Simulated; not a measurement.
# Calculated with an electronic-structure code: MnF₂, relaxation

The input file (plane waves):

```yaml
crystal:
  lattice:
    - [4.95158761, 0.0, 0.0]
    - [0.0, 4.95158761, 0.0]
    - [0.0, 0.0, 3.25493441]
  atoms:
    - { symbol: Mn, position: [0.0, 0.0, 0.0], spin: 4.3 }
    - { symbol: Mn, position: [0.5, 0.5, 0.5], spin: -4.3 }
    - { symbol: F, position: [0.304, 0.304, 0.0] }
    - { symbol: F, position: [0.696, 0.696, 0.0] }
    - { symbol: F, position: [0.804, 0.196, 0.5] }
    - { symbol: F, position: [0.196, 0.804, 0.5] }
kpoints:
  mp_grid: { grid: [4, 4, 6], shift: [0.5, 0.5, 0.5] }
magnetization:
  spin_polarized: true
scf:
  occupations: { method: fermi_dirac }
hamiltonian:
  pseudopotentials: { kind: paw }
  xc: pbesol
  hubbard:
    projectors: all-electron-ortho-atomic
    sites: [{ species: Mn, l: d, u_eff: 4.37 }]
basis:
  ecutwfc: 420
output:
  forces: true
  stress: true
  eigenvalues: true
relax:
  max_steps: 40
  cell: {}
```

Launch command:

```bash
dft run input.yaml --threads 1 --pin off --max-ram 2560MiB --backend cpu --events-out ev --progress --plain --runs-dir out
```

Origin of the cell: a known structure type with other elements, at an estimated volume, so it need not be a known compound.

The smearing width isn't typed, so it takes its default of 0.1 eV.

Output (shortened):

```
Mn: projections on atomic orbitals take those of the free atom [Ne] 3s2 3p6 3d5 4s2, of charge +0.00 (hamiltonian.pseudopotentials.projection_atoms); the dataset's partial waves leave at most […]
F: projections on atomic orbitals take those of the free atom [He] 2s2 2p5, of charge +0.00 (hamiltonian.pseudopotentials.projection_atoms); the dataset's partial waves leave at most 1.6e-8 o […]
Pseudopotentials: kind: paw
Pseudopotential: Mn, paw, valence charge 15, recommended cutoff 420 eV (normal), Mn.paw
Pseudopotential: F, paw, valence charge 7, recommended cutoff 420 eV (normal), F.paw
Functional definition: PBEsol
  exchange = pbesol_x
  correlation = pbesol_c
Crystal: 6 atoms, lattice volume = 79.805 Å³
Basis set: ecut = 420 eV, 1575 PW (Γ), exchange–correlation on 72×72×48 points (8 copies of the dense FFT grid, shifted against one another)
Bands: 40, of which v1, the nominal top of the filled ones, is band 29 counted from 1 (28 counted from 0)
Symmetry: 8 space group operations
Space group: Cmmm (ITA 65), of the structure as read, at distance tolerance 4.3e-5 Å
Magnetic group: BNS 136.498 (UNI 1158), of the structure as read, at distance tolerance 4.3e-5 Å
[… 9 lines left out …]
Starting moments: Σ|m| = 8.6 μB on 2 of 6 sites
Starting magnetic order: altermagnet, d-wave, planar spin-momentum locking; spin-degenerate planes through Γ normal to [0 1 0], [1 0 0] of the run's lattice
Functional: x = pbesol(κ = 0.804, μ = 0.123457), c = pbesol(β = 0.046)
SCF iter   1: F=—  HF=-10964.186061 eV  Δρ=3.97e-1  dr2=4.25e2  dr2_m=1.71e1  M=-0.000 μB ∫|m|=2.953 μB  defer=8
SCF iter   2: F=—  HF=-10941.235119 eV  Δρ=1.23e-1  dr2=1.22e1  dr2_m=5.32e0  M=-0.000 μB ∫|m|=9.686 μB  defer=64
SCF iter   3: F=—  HF=-10938.995688 eV  Δρ=4.69e-2  dr2=3.45e0  dr2_m=4.09e-2  M=-0.000 μB ∫|m|=9.738 μB  defer=94
SCF iter   4: F=—  HF=-10939.294868 eV  Δρ=1.48e-2  dr2=2.10e-1  dr2_m=5.50e-2  M=0.000 μB ∫|m|=9.712 μB  defer=156
SCF iter   5: F=—  HF=-10939.829237 eV  Δρ=9.65e-3  dr2=8.11e-2  dr2_m=3.22e-2  M=0.000 μB ∫|m|=9.734 μB  defer=156
SCF iter   6: F=—  HF=-10940.452830 eV  Δρ=5.39e-3  dr2=3.86e-2  dr2_m=3.07e-3  M=-0.000 μB ∫|m|=9.760 μB  defer=156
SCF iter   7: F=—  HF=-10940.446168 eV  Δρ=8.85e-4  dr2=1.98e-3  dr2_m=1.47e-4  M=0.000 μB ∫|m|=9.766 μB  defer=156
SCF iter   8: F=—  HF=-10940.448682 eV  Δρ=2.52e-4  dr2=2.76e-4  dr2_m=6.64e-6  M=0.000 μB ∫|m|=9.765 μB  defer=138
SCF iter   9: F=—  HF=-10940.449080 eV  Δρ=7.08e-5  dr2=1.90e-5  dr2_m=1.43e-6  M=0.000 μB ∫|m|=9.765 μB  defer=138
SCF iter  10: F=—  HF=-10940.449107 eV  Δρ=2.13e-5  dr2=1.06e-6  dr2_m=8.68e-9  M=-0.000 μB ∫|m|=9.765 μB  defer=138
SCF iter  11: F=—  HF=-10940.449108 eV  Δρ=1.52e-5  dr2=3.25e-7  dr2_m=4.81e-8  M=0.000 μB ∫|m|=9.765 μB  defer=138
SCF iter  12: F=-10940.449108 eV  HF=-10940.449108 eV  Δρ=1.97e-6  dr2=1.55e-8  dr2_m=4.71e-11  M=0.000 μB ∫|m|=9.765 μB
relax step   1: F+E_penalty+E_count = -10940.449108 eV  Δ(F+E_penalty+E_count) = +0.000e0 eV  max|allowed force component| = 8.077e-3 eV/Å  Δτ_max = 0.0000 Å  P = +0.325 GPa  Ω = 79.805 Å³  ( […]
relax step   2: F+E_penalty+E_count = -10940.456240 eV  Δ(F+E_penalty+E_count) = -7.132e-3 eV  max|allowed force component| = 3.017e-2 eV/Å  Δτ_max = 0.0092 Å  P = +0.117 GPa  Ω = 79.863 Å³ […]
relax step   3: F+E_penalty+E_count = -10940.457795 eV  Δ(F+E_penalty+E_count) = -1.555e-3 eV  max|allowed force component| = 1.620e-2 eV/Å  Δτ_max = 0.0004 Å  P = -0.027 GPa  Ω = 79.865 Å³ […]
relax step   4: F+E_penalty+E_count = -10940.458347 eV  Δ(F+E_penalty+E_count) = -5.529e-4 eV  max|allowed force component| = 6.026e-4 eV/Å  Δτ_max = 0.0028 Å  P = +0.034 GPa  Ω = 79.775 Å³ […]
relax step   5: F+E_penalty+E_count = -10940.459033 eV  Δ(F+E_penalty+E_count) = -6.850e-4 eV  max|allowed force component| = 8.711e-4 eV/Å  Δτ_max = 0.0000 Å  P = +0.046 GPa  Ω = 79.775 Å³  stress off target by 2.24e-1 GPa […]
relax step   6: F+E_penalty+E_count = -10940.459192 eV  Δ(F+E_penalty+E_count) = -1.596e-4 eV  max|allowed force component| = 3.000e-4 eV/Å  Δτ_max = 0.0007 Å  P = +0.005 GPa  Ω = 79.776 Å³ […]
relax step   7: F+E_penalty+E_count = -10940.459146 eV  Δ(F+E_penalty+E_count) = +4.638e-5 eV  max|allowed force component| = 2.642e-4 eV/Å  Δτ_max = 0.0000 Å  P = +0.004 GPa  Ω = 79.776 Å³  stress off target by 2.58e-2 GPa […]
SCF 1 converged in 12 iterations: F = -10940.459146 eV  dr2 = 1.76e-8
a single-point calculation of the run's input, under the relaxation's own `scf.mixing.negative_modes` where the relaxation goes by `scf.lower_state_search: light` itself or types `scf.max_ite […]
SCF converged after 6 iterations
Magnetization: 0.0000 μB (29.0000 up, 29.0000 down)
Absolute magnetization: 9.7670 μB (∫|ρ↑−ρ↓|, with the PAW one-centre terms)
Spin contamination: 4.9877 ħ² per cell (⟨S²⟩ above its minimum at these occupations)
Per-site moments (μB) at R_I (Å): [(4.232385, 0.872411), (-4.232385, 0.872411), (-0.019556, 0.872411), (-0.019556, 0.872411), (0.019556, 0.872411), (0.019556, 0.872411)]
Free energy (F): -10940.459146 eV
Harris-Foulkes:  -10940.459146 eV  (|F-HF|=1.09e-11)
Internal energy: -10940.459146 eV  (E = F + TS)
E sigma→0 (E₀):  -10940.459146 eV
Fermi energy:    6.960767 eV
--- Per-component energies (eV) ---
  E_band       = -852.031950
  E_kinetic    = 1418.015401
  E_local      = -7262.183638  (includes V_loc(G=0)·N_el)
  E_nonlocal   = 811.617178
  E_hartree    = 2885.149532
  E_xc         = -530.624313
  E_vxc        = -682.964140  (∫ρ·V_xc dr)
  E_hubbard    = 0.874781  (on-site DFT+U / exact-exchange correction)
  E_vhub       = -20.908379  (the Hubbard potential's part of the band-sum identity)
  E_paw        = -3333.848657  (= ΣΔE_a)
  E_vpaw       = -885.915430  (= ΣTr[D̂ρ^β])
  E_aug_tail   = 0.008043  (compensation charges beyond the density's cutoff)
  E_ewald      = -4929.976545
  E_core_change = 0.509071  (= ΣΔE_core)
  E_smearing   = -0.000000  (= −TS)
  Σ components = -10940.459146   (vs F -10940.459146, Δ=0.00e0)
--- Forces (eV/Å), atoms counted from 1 ---
  atom   1  Mn     0.000000     0.000000     0.000000
  atom   2  Mn     0.000000     0.000000     0.000000
  atom   3  F      0.000264     0.000264     0.000000
  atom   4  F     -0.000264    -0.000264     0.000000
  atom   5  F      0.000264    -0.000264     0.000000
  atom   6  F     -0.000264     0.000264     0.000000
  max |Σ_I F_I| component: 0.00e0 eV/Å
--- Stress (GPa, compression-positive) ---
       -0.006329       0.000000       0.000000
        0.000000      -0.006329       0.000000
        0.000000       0.000000       0.025772
  P = ⅓ Tr σ = 0.0044 GPa (0.044 kbar)
--- Relaxed structure (5 steps of the walk, 5 accepted, 2 SCFs on fresh bases) ---
  F+E_penalty+E_count = -10940.459146 eV   max|allowed force component| = 2.642e-4 eV/Å   (the final SCF, on the basis selected at the relaxed cell)
  cell:  # Å, volume = 79.7762 Å³
    - [4.903960, 1.425e-9, 0.0]
    - [1.425e-9, 4.903960, 0.0]
    - [0.0, 0.0, 3.317260]
  atoms:
    - { symbol: Mn, position: [0.0, 0.0, 0.0] }
    - { symbol: Mn, position: [0.500000, 0.500000, 0.5] }
    - { symbol: F, position: [0.304955, 0.304955, 0.0] }
    - { symbol: F, position: [0.695045, 0.695045, 0.0] }
    - { symbol: F, position: [0.804955, 0.195045, 0.5] }
    - { symbol: F, position: [0.195045, 0.804955, 0.5] }
```

Caveats: one start, so the magnetic state may not be the lowest; the end state was compared with a single point and may differ; the relaxation held the start's symmetry, so the end may be a saddle point.

Time: 24 s on 1 thread of AMD EPYC 9R45 96-Core Processor (Zen 5), on a shared host, peak memory 0.52 GiB, from the program's own first density.
